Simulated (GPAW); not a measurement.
A calculation with GPAW 26.7.0 of AgPd (native input, structure from a POSCAR):

The input run.py:

```python
from ase.io import read
from gpaw import PW
from gpaw.dft import DFT

atoms = read('POSCAR')

dft = DFT(atoms,
          mode=PW(600),
          xc='PBE',
          kpts={'size': (9, 9, 7), 'gamma': True},
          occupations={'name': 'fermi-dirac', 'width': 0.05},
          nbands=30,
          convergence={'density': 1e-05, 'energy': 1e-05},
          maxiter=150,
          txt='gpaw.txt')
print(f'Energy: {dft.calculate_energy():.6f} eV')
print('Forces (eV/A):')
print(dft.calculate_forces().round(4))
print('Stress (eV/A^3):', dft.calculate_stress().round(6))
dft.write_gpw_file('gs.gpw')
```

The input POSCAR:

```
AgPd
1.0
    2.8425600000      0.0000000000      0.0000000000
    0.0000000000      2.8425600000      0.0000000000
    0.0000000000      0.0000000000      4.0745300000
Ag Pd
1 1
Direct
    0.5000000000      0.5000000000      0.5000000000
    0.0000000000      0.0000000000      0.0000000000
```

Potentials or basis: GPAW PAW data sets (gpaw-data 1.2.1), pw.

Run with:

```bash
$ OMP_NUM_THREADS=1 python run.py
```

The cell was built by a generator and needn't be a form met in nature.

Task: Write the same calculation in another form: ASE script, structure typed inline.

Result: As run:

File run.py:

```python
from ase import Atoms
from ase.dft.bandgap import bandgap
from ase.io import write
from ase.units import GPa
from gpaw import GPAW, PW

atoms = Atoms(['Ag', 'Pd'],
              cell=[[2.84256, 0.0, 0.0],
                    [0.0, 2.84256, 0.0],
                    [0.0, 0.0, 4.07453]],
              scaled_positions=[[0.5, 0.5, 0.5],
                                [0.0, 0.0, 0.0]],
              pbc=True)

calc = GPAW(mode=PW(600),
            xc='PBE',
            kpts={'size': (9, 9, 7), 'gamma': True},
            occupations={'name': 'fermi-dirac', 'width': 0.05},
            nbands=30,
            convergence={'density': 1e-05, 'energy': 1e-05},
            maxiter=150,
            txt='gpaw.txt')
atoms.calc = calc
energy = atoms.get_potential_energy()
forces = atoms.get_forces()
stress = atoms.get_stress()
calc.write('gs.gpw')
write('result.traj', atoms)
print(f'Energy: {energy:.6f} eV')
print('Forces (eV/A):')
print(forces.round(4))
print('Stress (GPa):', (stress / GPa).round(3))
print('Fermi level:', round(calc.get_fermi_level(), 4), 'eV')
print(f'Gap: {bandgap(calc)[0]:.4f} eV, direct: {bandgap(calc, direct=True)[0]:.4f} eV')
```

Potentials or basis: GPAW PAW data sets (gpaw-data 1.2.1), pw.

The run is started by

```bash
$ OMP_NUM_THREADS=1 python run.py
```

Both were run:

|  | native input, structure from a POSCAR | ASE script, structure typed inline |
| --- | --- | --- |
| Pressure | -0.1 GPa | -0.1 GPa |
| Band gap on the k mesh | none (metal or under the smearing width) | none (metal or under the smearing width) |

Keys that steer only the numerical path or the files written may differ.

Time and hardware: two timed runs behind this (PBE single point; inputs of 2 atoms) took 46 s of wall time each, on one thread of Arm Neoverse V1. The hosts were shared, so the times are rough.
